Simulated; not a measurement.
**CsGaO2 (Fd-3m): band structure, by script**

Program: the Python package of the program. Level of theory: DFT PBE, plane waves, PAW. These are calculated values, not measurements.

## Step 1: Starting point

Symmetry: Fd-3m, No. 227, cubic system. Conventional cell: a = 8.509 Å, b = 8.509 Å, c = 8.509 Å, α = 90.00°, β = 90.00°, γ = 90.00°. Cs (site symmetry -43m) is surrounded by 12 O at 3.53 Å and 4 Cs at 3.68 Å and 4 Ga at 3.68 Å. Ga (site symmetry -43m) has 4 O at 1.84 Å as nearest neighbours. O (site symmetry -3m) has 2 Ga at 1.84 Å as nearest neighbours.

The script holds or builds the structure itself.

## Step 2: Script

The input, csgao2.py:

```python
"""Band structure of CsGaO2."""

import warnings

import dft as az
from ase import Atoms
import matplotlib.pyplot as plt
import numpy as np

warnings.simplefilter("ignore", az.DeckWarning)

atoms = Atoms(
    ["Cs", "Cs", "Ga", "Ga", "O", "O", "O", "O"],
    scaled_positions=[
        (0.5, 0.5, 0.5),
        (0.75, 0.75, 0.75),
        (0.0, 0.0, 0.0),
        (0.25, 0.25, 0.25),
        (0.625, 0.125, 0.125),
        (0.125, 0.125, 0.125),
        (0.125, 0.625, 0.125),
        (0.125, 0.125, 0.625),
    ],
    cell=[
        (0.0, 4.25431, 4.25431),
        (4.25431, 0.0, 4.25431),
        (4.25431, 4.25431, 0.0),
    ],
    pbc=True,
)
cell = az.Crystal.from_ase(atoms)

# vertices of the path, as fractions of the reciprocal vectors
path = [
    ("K", (0.375, 0.375, 0.75)),
    ("G", (0.0, 0.0, 0.0)),
    ("L", (0.5, 0.5, 0.5)),
    ("W", (0.5, 0.25, 0.75)),
    ("X", (0.5, 0.0, 0.5)),
]
setup = (
    cell.calculation()
    .functional("pbe")
    .pseudopotentials("paw")
    .basis(470)
    .kpoints(4, 4, 4, center="gamma")
    .occupations("Fixed")
    .band_structure([point for _, point in path], intervals=4)
    .scf(extra_bands=8)
    .forces()
)
out = setup.run(threads=1, pin="off")
r = out.report

print("%-22s %14.5f eV" % ("F = E - TS", r["free_energy_ev"]))
print("%-22s %14.5f eV" % ("E", r["internal_energy_ev"]))
print("%-22s %14.5f eV" % ("Harris-Foulkes", r["harris_foulkes_ev"]))
print("%-22s %14.5f eV" % ("Fermi level", r["fermi_energy_ev"]))

# forces, one row an atom
print("forces (eV/A)")
for site, force in zip(out.lattice.sites, r["forces_ev_ang"]):
    print(f"  {site.symbol:2s} {force[0]:9.4f} {force[1]:9.4f} {force[2]:9.4f}")

bands = out.band_structure()
fermi = bands.fermi_energy_ev
print(f"zero of the bands: {fermi:.3f} eV, the Fermi level found on the SCF mesh")
reciprocal = 2 * np.pi * np.linalg.inv(out.lattice.cell_ang).T
steps = np.linalg.norm(np.diff(bands.kpoints_frac @ reciprocal, axis=0), axis=1)
distance = np.concatenate([[0], np.cumsum(steps)])
fig, ax = plt.subplots(figsize=(5, 4))
for channel, colour in zip(bands.channels, ("C0", "C3")):
    ax.plot(distance, channel.eigenvalues_ev - fermi, colour, lw=1)
ax.set_xticks(distance[::4], [label for label, _ in path])
ax.set(ylim=(-6, 6), ylabel="E - E_F (eV)", xlim=(0, distance[-1]))
ax.grid(axis="x")
fig.savefig("bands.png", dpi=100)
first = bands.channels[0].eigenvalues_ev - fermi
near = np.argsort(np.abs(first.mean(axis=0)))[:4]
for band in sorted(near):
    print(f"band {band + 1}: {first[:, band].min():.3f} to {first[:, band].max():.3f} eV")
```

## Step 3: The run

Started as:

```bash
$ python csgao2.py
```

**Question.** How long does this script take on 1 thread of Intel Xeon Platinum 8259CL at 2.50GHz (Skylake/Cascade Lake), shared host, and how much memory does it need?

About 10 s, with a peak of 0.57 GiB.
